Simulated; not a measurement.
# SnO2 (rutile): a single-point run

Wanted: a converged single-point run for SnO2 (rutile), and a check of what comes out. The structure is shown as the input types it.

Method: Kohn-Sham DFT, with the functional, basis and potentials that each input names.

1 further run of the same task is left out (it didn't finish).

**1. The starting structure**

It takes space group P4_2/mnm (No. 136, tetragonal). Conventional cell: a = 4.760 Å, b = 4.760 Å, c = 3.201 Å, α = 90.00°, β = 90.00°, γ = 90.00°. Sn (site symmetry mmm) has 6 O at 2.06 to 2.07 Å as nearest neighbours. O (site symmetry m2m) has 3 Sn at 2.06 to 2.07 Å as nearest neighbours.

As a file:

```
Sn O
1.0
     4.76024    0.00000    0.00000
     0.00000    4.76024    0.00000
     0.00000    0.00000    3.20078
Sn O
2 4
Direct
  0.00000 0.00000 0.00000
  0.50000 0.50000 0.50000
  0.30591 0.30591 0.00000
  0.80591 0.19409 0.50000
  0.19409 0.80591 0.50000
  0.69409 0.69409 0.00000
```

**2. Running it**

File input.yaml:

```yaml
crystal:
  lattice:
    - [4.7602402987, 0.0, 0.0]
    - [0.0, 4.7602402987, 0.0]
    - [0.0, 0.0, 3.2007837667]
  atoms:
    - { symbol: Sn, position: [0.0, 0.0, 0.0] }
    - { symbol: Sn, position: [0.5, 0.5, 0.5] }
    - { symbol: O, position: [0.3059140393, 0.3059140393, 0.0] }
    - { symbol: O, position: [0.8059140393, 0.1940859607, 0.5] }
    - { symbol: O, position: [0.1940859607, 0.8059140393, 0.5] }
    - { symbol: O, position: [0.6940859607, 0.6940859607, 0.0] }
basis:
  ecutwfc: 500
  ecutrho_ratio: 4
kpoints:
  mp_grid: { grid: [6, 6, 10] }
hamiltonian:
  xc: r2scan
  pseudopotentials: { kind: nc }
scf:
  occupations: { method: gaussian, width: 0.05 }
  max_iter: 100
output:
  forces: true
  stress: true
magnetization:
  spin_polarized: true
  spin_orbit: true
```

The run is started by

```console
dft run input.yaml --threads 4 --pin off --max-ram 7168MiB --backend cpu --events-out ev --progress --plain --runs-dir out
```

Log:

```text
Error: 2 input errors — fix all and re-run
  1. inconsistent input (magnetization.spin_orbit, magnetization.noncollinear): true requires noncollinear: true — spin–orbit coupling acts on 2-spinor wavefunctions; set both flags
  2. inconsistent input (magnetization.spin_orbit, hamiltonian.pseudopotentials.kind): true requires a fully-relativistic hamiltonian.pseudopotentials.kind (nc_fr or paw_fr), or kind: all_electron without datasets and paw, which then solves Dirac's equation on LAPW. paw_fr resolves this project's PAW files (source: dft) by j as it reads them
```

It took 0.03 s on 4 threads of Intel Xeon Platinum 8488C (Sapphire Rapids), shared host; peak memory 0.043 GiB.

**3. Diagnosis**

Nothing was computed: the input was turned down at the start. The line that matters: «2 input errors — fix all and re-run 1. inconsistent input (magnetization.spin_orbit, magnetization.noncollinear): true requires noncollinear: true — spin–orbit coupling acts on 2-spinor wavefunctions; set both flags»

Look at the input: magnetization.spin_orbit is true. Spin-orbit coupling was asked of a set-up that can't carry it.

Fix: delete magnetization.spin_orbit (the default then holds).

**4. Second try**

Besides the cure, the input differs in hamiltonian.pseudopotentials, scf.max_iter, magnetization.spin_polarized, kpoints.band_path, scf.n_extra_bands, output requests.

Changes to input.yaml since step 2:

```diff
@@ -17,8 +17,13 @@
   mp_grid: { grid: [6, 6, 10] }
+  band_path:
+    path:
+      - [[0.0, 0.0, 0.0], [0.0, 0.5, 0.0], [0.5, 0.5, 0.0], [0.0, 0.0, 0.0], [0.0, 0.0, 0.5], [0.0, 0.5, 0.5], [0.5, 0.5, 0.5], [0.0, 0.0, 0.5]]
+      - [[0.0, 0.5, 0.0], [0.0, 0.5, 0.5]]
+      - [[0.5, 0.5, 0.0], [0.5, 0.5, 0.5]]
+    npoints: 14
 hamiltonian:
   xc: r2scan
-  pseudopotentials: { kind: nc }
 scf:
   occupations: { method: gaussian, width: 0.05 }
-  max_iter: 100
+  n_extra_bands: 19
 output:
@@ -26,4 +31,9 @@
   stress: true
-magnetization:
-  spin_polarized: true
-  spin_orbit: true
+  eigenvalues: true
+  populations: true
+  dos: { projected: true, de: 0.02, nscf_kmesh: { grid: [9, 9, 15] } }
+  bader: true
+  write_density: true
+  write_potential: true
+  elf: true
+  volumetric_format: npy
```

The run is started by

```console
dft run input.yaml --threads 4 --pin off --max-ram 7168MiB --backend cpu --events-out ev --progress --plain --runs-dir out
```

From the output:

```text
[...]
Basis set: ecut = 500 eV, 1867 PW (Γ), exchange–correlation on 144×144×96 points (64 copies of the dense FFT grid, shifted against one another)
[...]
k-points: 60 of 360
[...]
SCF iter   1: F=—  HF=-14352.325014 eV  |F-HF|=—  |Δ(HF+E_count)|=         —  Δρ=1.03e-2  dr2=5.61e-2  dr2_τ=2.69e-1  ethr=1.77e-3  ⟨swp⟩=5.4  Hψ=11576  notcnv=0  defer=473
preconditioner: auto → Resta (q_TF=auto, 2.581 Å⁻¹)  ε∞=2.4  [insulator: Δε(μ)=1.816 eV  Ē_g=26.654 eV  σ=0.050 eV  W_gap=1.00  n_scr=18 (ndim 8)  ℏωp=31.4 eV  f_vac=0.030  D(μ)=0.00/eV (n_scr^D=0)  ε∞_Penn≈2.4]
SCF iter   2: F=—  HF=-14352.428498 eV  |F-HF|=—  |Δ(HF+E_count)|=   1.03e-1  Δρ=5.97e-3  dr2=1.30e-2  dr2_τ=1.09e-3  ethr=1.08e-4  ⟨swp⟩=2.0  Hψ=4426  notcnv=0  defer=852
[...]
SCF iter   6: F=—  HF=-14352.427984 eV  |F-HF|=—  |Δ(HF+E_count)|=   2.33e-8  Δρ=3.34e-5  dr2=8.85e-7  dr2_τ=2.93e-8  ethr=7.72e-9  ⟨swp⟩=2.9  Hψ=3478  notcnv=0  defer=852
SCF iter   7: F=-14352.427984 eV  HF=-14352.427984 eV  |F-HF|=2.35e-9  |Δ(HF+E_count)|=   1.86e-7  Δρ=3.22e-6  dr2=6.86e-9  dr2_τ=4.35e-10  ethr=1.92e-10  ⟨swp⟩=15.9  Hψ=22457  notcnv=0
[...]
SCF converged after 7 iterations
Free energy (F): -14352.427984 eV
[...]
E sigma→0 (E₀):  -14352.427984 eV
Fermi energy:    9.762292 eV
[...]
  P = ⅓ Tr σ = -0.0248 GPa (-0.248 kbar)
[...]
```

It took 25 s on 4 threads of Intel Xeon Platinum 8488C (Sapphire Rapids), shared host; peak memory 0.76 GiB.

Density in a lattice plane of the grid's cell (edges 4.76 and 4.76 Å, at 0.000 of the third edge), which holds Sn and O.

Ten even steps from '0' (0.03 e/Å³) to '9' (17.12 e/Å³):
```
763100000000000000000136
331000000000000000000013
110000000000000000000001
000000000000000111100000
000000000000001233210000
000000000000001344320000
000000000000001233310000
000000000000000122100000
000000000000000000000000
000000000000000000000000
000000000000000000000000
000000122100000000000000
000001333210000000000000
000002344310000000000000
000001233210000000000000
000000111100000000000000
110000000000000000000001
331000000000000000000013
763100000000000000000136
984100000000000000000148
```
Columns run along the first of these edges and rows up along the second, over one cell in 24 and 20 even steps from the bottom left corner. Atoms in the plane (fractional): Sn at (0.00, 0.00), O at (0.31, 0.31), O at (0.69, 0.69).

ELF in the same plane.

Ten even steps from ' ' (0.00) to '@' (0.85):
```
      ..::::..            ..::----::::..::..    
    ..::::....          ::==**####**==::::....  
::::::::....          ..==##%%@@@@@@%%**--::::..
::::::....            --**@@@@@@@@@@@@@@##--::..
........            ..==##@@@@@@##**%%@@@@##--..
..                  ..==##@@@@##==--**@@@@%%++::
                    ..--**%%@@%%++++%%@@@@%%**::
                      ..==**%%%%%%%%@@@@@@%%++..
        ..::------....  ..--**%%@@@@@@@@%%**--  
    ..--++########++--..  ..--++########++--..  
    --**%%@@@@@@@@%%**--..  ....------::..      
  ..++%%@@@@@@%%%%%%%%**==..                    
  ::**%%@@@@%%++++%%@@%%**--..                  
..::++%%@@@@**--==##@@@@##==..                  
....--##@@@@%%**##@@@@@@##==..            ......
::..::--##@@@@@@@@@@@@@@**--            ....::::
::..::::--**%%@@@@@@%%##==..          ....::::::
    ....::::==**####**==::          ....::::..  
      ..::..::::----::..            ..::::..    
      ..::::....                  ....::::..    
```
Columns run along the first of these edges and rows up along the second, over one cell in 24 and 20 even steps from the bottom left corner. Atoms in the plane (fractional): Sn at (0.00, 0.00), O at (0.31, 0.31), O at (0.69, 0.69).

Both are smooth fields of the valence electrons: close to the nuclei they are not physical.

Maxima of ELF outside the ion cores: 0.85 beside O, off the lines to its neighbours, 0.6 Å from O; 0.82 in the shell around O, 0.7 Å from O.

**5. Outcome**

```
                           quantity                                  value
                          first try                                refused
                              cause  spin-orbit request without its set-up
                         second try                converged, 7 SCF cycles
energy (zero set by the potentials)                         -14352.4280 eV
                           pressure                              -0.02 GPa
                    gap on the mesh                                1.77 eV
                      largest force                             0.000 eV/Å
```

In words: The mended input goes through in 7 SCF cycles.

These are semilocal Kohn-Sham gaps, which aren't the measured quantity. Such gaps usually fall short of the measured ones.
